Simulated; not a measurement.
A run on Al (buckled honeycomb layer): DFT, PBE, PAW with the program's default frozen-core files, scalar-relativistic.

Command: `dft run input.yaml --threads 1 --pin off --max-ram 3584MiB --backend cpu --events-out ev --progress --plain --runs-dir out`

```yaml
crystal:
  lattice:
    - [3.9204, 0.0, 0.0]
    - [-1.9602, 3.395165993, 0.0]
    - [0.0, 0.0, 22.0]
  atoms:
    - { symbol: Al, position: [0.3333333333, 0.6666666667, 0.4813] }
    - { symbol: Al, position: [0.6666666667, 0.3333333333, 0.5187] }
  periodic: [true, true, false]
kpoints:
  mp_grid: { grid: [12, 12, 1] }
scf:
  occupations: { method: fermi_dirac, width: 0.05 }
hamiltonian:
  xc: pbe
  pseudopotentials: { kind: paw }
output:
  forces: true
  stress: true
  write_density: true
  write_potential: true
  elf: true
  volumetric_format: npy
relax:
  f_tol: 0.01
  max_steps: 60
  cell: {}
```

Question: How does the run end?

Answer: It ends in an error. The log ends:
```
  max |Σ_I F_I| component: 5.55e-17 eV/Å
--- 2D stress c σ (N/m, compression-positive) ---
       -5.510107      -0.000000      -0.000000
       -0.000000      -5.510107      -0.000000
       -0.000000      -0.000000      -0.000000
  P = ½ c Tr σ = -5.5101 N/m
--- Band table (eV; the first three rows and the last of 19) ---
  k-point 0: bands = ["-13.0568", "-9.1845", "-5.3498", "-1.4209", "-0.2855", "0.4372", "1.1428"]
  k-point 1: bands = ["-12.9331", "-9.0613", "-5.2344", "-1.3026", "-0.1606", "0.5403", "1.0277"]
  k-point 2: bands = ["-12.5628", "-8.6927", "-4.8904", "-1.2781", "-0.8143", "0.2177", "0.8490"]
  k-point 18: bands = ["-7.5570", "-7.5570", "-6.3909", "-3.6903", "-3.6903", "-2.9005", "0.0906"]
  the weakly bound empty levels are not read free of the cell's end (no_gap_told)
End of that report.
Error: this geometry's ions and any external_charges that add to its thickness leave 10.47 Å inside the cut of a slab, less than keeps its energies, forces and levels apart from the length of the vector that does not repeat. The run stands on 25.4 Å: of a walk, start a new run from the last geometry that it wrote, on the cell written with it and without its state (checkpoint.read): that run sets the vector longer where half of it is under 11.4 Å longer than that thickness; else type it 28.4 Å high, and each fraction along it times the written length over the new; of a band, list its images (neb.initial_path)
```

The run behind this (2 atoms in its input) lasted 22 s of wall time on one thread of Arm Neoverse V1, with a peak memory of 0.44 GiB. The host was shared, and the program was a development build.
